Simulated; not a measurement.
A zone-centre phonon calculation by perturbation theory of Ca3MgF8 on the sites of the fluorite structure (relaxed group Cmmm) with the program, at the level PBEsol. Cell and atoms come from a relaxation with PBEsol.

Input file:
```yaml
crystal:
  lattice:
    - [3.7263355618, -5.3142823087, 0.0]
    - [3.7263355618, 5.3142823087, 0.0]
    - [0.0, 0.0, 3.7770775853]
  atoms:
    - { symbol: Mg, position: [0.0, 0.0, 0.0] }
    - { symbol: F, position: [0.3746441194, 0.6253558806, 0.5] }
    - { symbol: F, position: [0.1167559684, 0.8832440316, 0.5] }
    - { symbol: Ca, position: [0.5, 0.0, 0.5] }
    - { symbol: F, position: [0.8847857268, 0.6431111842, 0.0] }
    - { symbol: F, position: [0.6431111842, 0.8847857268, 0.0] }
    - { symbol: Ca, position: [0.0, 0.5, 0.5] }
    - { symbol: F, position: [0.3568888158, 0.1152142732, 0.0] }
    - { symbol: F, position: [0.1152142732, 0.3568888158, 0.0] }
    - { symbol: Ca, position: [0.5, 0.5, 0.0] }
    - { symbol: F, position: [0.8832440316, 0.1167559684, 0.5] }
    - { symbol: F, position: [0.6253558806, 0.3746441194, 0.5] }
kpoints:
  mp_grid: { grid: [4, 4, 6] }
hamiltonian:
  xc: pbesol
scf:
  occupations: { method: fixed }
phonons:
  method: dfpt
  dielectric: true
  qpoints: [[0, 0, 0]]
  rigid_motions: translations
```

**Question.** It ran on 1 × NVIDIA H100 80GB HBM3 with 2 threads of AMD EPYC 7R13 Processor (Zen 3) (shared host), load about 3.4 per core. About how long did it take, and what peak of host memory did it reach?

**Answer.** About 42 s, with a peak of 2.6 GiB.

Output, abridged:
```
Functional definition: PBEsol
Crystal: 12 atoms, lattice volume = 149.593 Å³
Basis set: ecut = 420 eV, 2933 PW (Γ)
Bands: 60, of which v1, the nominal top of the filled ones, is band 48 counted from 1 (47 counted from 0)
Symmetry: 8 space group operations
k-points: 52 of 96 (irreducible under 1 space group operation, time reversal used)
Free energy (F): -13719.899559 eV
Fermi energy:    3.735224 eV
--- Phonons (Γ-DFPT): 18 representative perturbations + reference ---
  Γ frequencies (cm⁻¹): 0.00 0.00 0.00 52.29 75.00 107.74 145.24 145.50 149.93 156.90 164.15 186.50 205.26 221.41 239.02 246.28 263.54 263.59 269.55 283.89 294.94 295.70 297.69 300.57 312.64 334.82 335.16 335.32 341.02 344.78 348.02 348.94 355.17 361.57 385.71 406.35
  ε∞ (high-frequency dielectric tensor):
        2.308210     0.000000     0.000000
        0.000000     2.308222     0.000000
        0.000000     0.000000     2.301553
  ε⁰ (static dielectric tensor: ions relaxed, cell fixed):
        9.008085     0.000000     0.000000
        0.000000     9.631338     0.000000
        0.000000     0.000000    40.498772
  ε⁰ − ε∞ (ionic part):
        6.699875     0.000000     0.000000
        0.000000     7.323116     0.000000
        0.000000     0.000000    38.197219
  Born effective charges Z* (e; rows j = field, columns β = displacement):
    site 0:
         2.20065    0.00000    0.00000
         0.00000    2.22067    0.00000
         0.00000    0.00000    2.17316
    site 1:
        -1.18239    0.00000    0.00000
         0.00000   -1.18977    0.00000
         0.00000    0.00000   -1.19471
    site 2:
        -1.20264    0.00000    0.00000
         0.00000   -1.15391    0.00000
         0.00000    0.00000   -1.07732
    site 3:
         2.37352    0.00331    0.00000
        -0.00290    2.35990    0.00000
         0.00000    0.00000    2.33669
    site 4:
        -1.13618    0.03553    0.00000
         0.03837   -1.15617    0.00000
         0.00000    0.00000   -1.17655
    site 5:
        -1.13618   -0.03553    0.00000
        -0.03837   -1.15617    0.00000
         0.00000    0.00000   -1.17655
    site 6:
         2.37352   -0.00331    0.00000
         0.00290    2.35990    0.00000
         0.00000    0.00000    2.33669
    site 7:
        -1.13618   -0.03553    0.00000
        -0.03837   -1.15617    0.00000
         0.00000    0.00000   -1.17655
    site 8:
        -1.13618    0.03553    0.00000
         0.03837   -1.15617    0.00000
         0.00000    0.00000   -1.17655
    site 9:
         2.36708    0.00000    0.00000
         0.00000    2.37155    0.00000
         0.00000    0.00000    2.40375
    site 10:
        -1.20264    0.00000    0.00000
         0.00000   -1.15391    0.00000
         0.00000    0.00000   -1.07732
    site 11:
        -1.18239    0.00000    0.00000
         0.00000   -1.18977    0.00000
         0.00000    0.00000   -1.19471
  optical modes at Γ without the LO–TO term, one row a degenerate level:
      ω (cm⁻¹)  modes    IR ((D/Å)²/amu)
         52.29      1             6.4057
         75.00      1             0.0278
        107.74      1             0.0000
        145.24      1             0.0000
        145.50      1             0.0209
        149.93      1             0.3889
        156.90      1             0.0000
        164.15      1             0.5710
        186.50      1             2.6047
        205.26      1            11.9077
        221.41      1             9.8164
        239.02      1            19.3978
        246.28      1             7.1600
        263.54      1             0.0000
        263.59      1             1.0019
        269.55      1             0.0000
        283.89      1             0.0000
        294.94      1             9.1865
        295.70      1             7.7262
        297.69      1             0.0000
        300.57      1             0.0000
        312.64      1             2.1434
        334.82      1             0.0000
        335.16      1             0.0000
        335.32      1             0.0000
        341.02      1             0.1214
        344.78      1             0.0000
        348.02      1             0.0000
        348.94      1             1.6951
        355.17      1             1.1249
        361.57      1             0.1703
        385.71      1             0.6291
        406.35      1             0.0000
  optical modes at Γ + LO–TO along q̂ = [1.0000, 0.0000, 0.0000]:
      ω (cm⁻¹)  modes    IR ((D/Å)²/amu)
         52.29      1             6.4057
         75.00      1             0.0278
        107.74      1             0.0000
        145.24      1             0.0000
        145.58      1             0.0006
        149.93      1             0.3889
        156.90      1             0.0000
        164.15      1             0.5710
        192.17      1             0.0427
        205.26      1            11.9077
        221.41      1             9.8164
        246.28      1             7.1600
        262.29      1             0.0115
        263.54      1             0.0000
        269.55      1             0.0000
        283.89      1             0.0000
        294.94      1             9.1865
        295.70      1             7.7262
        297.69      1             0.0000
        300.57      1             0.0000
        304.10      1             0.2685
        334.82      1             0.0000
        335.16      1             0.0000
        335.32      1             0.0000
        341.02      1             0.1214
        341.13      1             0.3661
        344.78      1             0.0000
        348.02      1             0.0000
        355.17      1             1.1249
        361.57      1             0.1703
        381.79      1             0.3442
        406.35      1             0.0000
        489.01      1            26.4595
  optical modes at Γ + LO–TO along q̂ = [0.0000, 1.0000, 0.0000]:
      ω (cm⁻¹)  modes    IR ((D/Å)²/amu)
         52.29      1             6.4057
         75.25      1             0.0013
        107.74      1             0.0000
        145.24      1             0.0000
        145.50      1             0.0209
        151.11      1             0.0085
        156.90      1             0.0000
        164.15      1             0.5710
        186.50      1             2.6047
        221.41      1             9.8164
        228.12      1             0.1168
        239.02      1            19.3978
        263.54      1             0.0000
        263.59      1             1.0019
        269.55      1             0.0000
        275.36      1             0.2644
        283.89      1             0.0000
        294.94      1             9.1865
        297.69      1             0.0000
        300.57      1             0.0000
        312.64      1             2.1434
        334.82      1             0.0000
        335.16      1             0.0000
        335.32      1             0.0000
        340.57      1             0.0204
        344.78      1             0.0000
        348.02      1             0.0000
        348.94      1             1.6951
        355.17      1             1.1249
        360.70      1             0.0600
        385.71      1             0.6291
        406.35      1             0.0000
        482.48      1            27.0308
  optical modes at Γ + LO–TO along q̂ = [0.0000, 0.0000, 1.0000]:
      ω (cm⁻¹)  modes    IR ((D/Å)²/amu)
         75.00      1             0.0278
        107.74      1             0.0000
        114.93      1             0.3679
        145.24      1             0.0000
        145.50      1             0.0209
        149.93      1             0.3889
        156.90      1             0.0000
        167.33      1             0.0474
        186.50      1             2.6047
        205.26      1            11.9077
        239.02      1            19.3978
        246.28      1             7.1600
        259.54      1             0.4716
        263.54      1             0.0000
        263.59      1             1.0019
        269.55      1             0.0000
        283.89      1             0.0000
        295.70      1             7.7262
        297.69      1             0.0000
        300.57      1             0.0000
        312.64      1             2.1434
        334.82      1             0.0000
        335.16      1             0.0000
        335.32      1             0.0000
        341.02      1             0.1214
        344.78      1             0.0000
        348.02      1             0.0000
        348.94      1             1.6951
        349.71      1             0.3042
        361.57      1             0.1703
        385.71      1             0.6291
        406.35      1             0.0000
        478.41      1            25.9133
```

All optical modes at Γ are real, from 52 to 406 cm⁻¹ without the longitudinal term; this says nothing of other wave vectors. With the long-range field the highest mode reaches 489 cm⁻¹. ε∞: 2.31 along x and y, 2.30 along z. With the ions relaxed, ε⁰ is 9.0, 9.6 and 40.5 along x, y and z. Born charges, averaged over directions: Mg +2.20, F -1.19 to -1.14, Ca +2.36 to +2.38 e. The program notes that the ground state's band table doesn't vouch for all the bands that the response reads.

All values are calculated for a non-magnetic cell, which may be hypothetical.
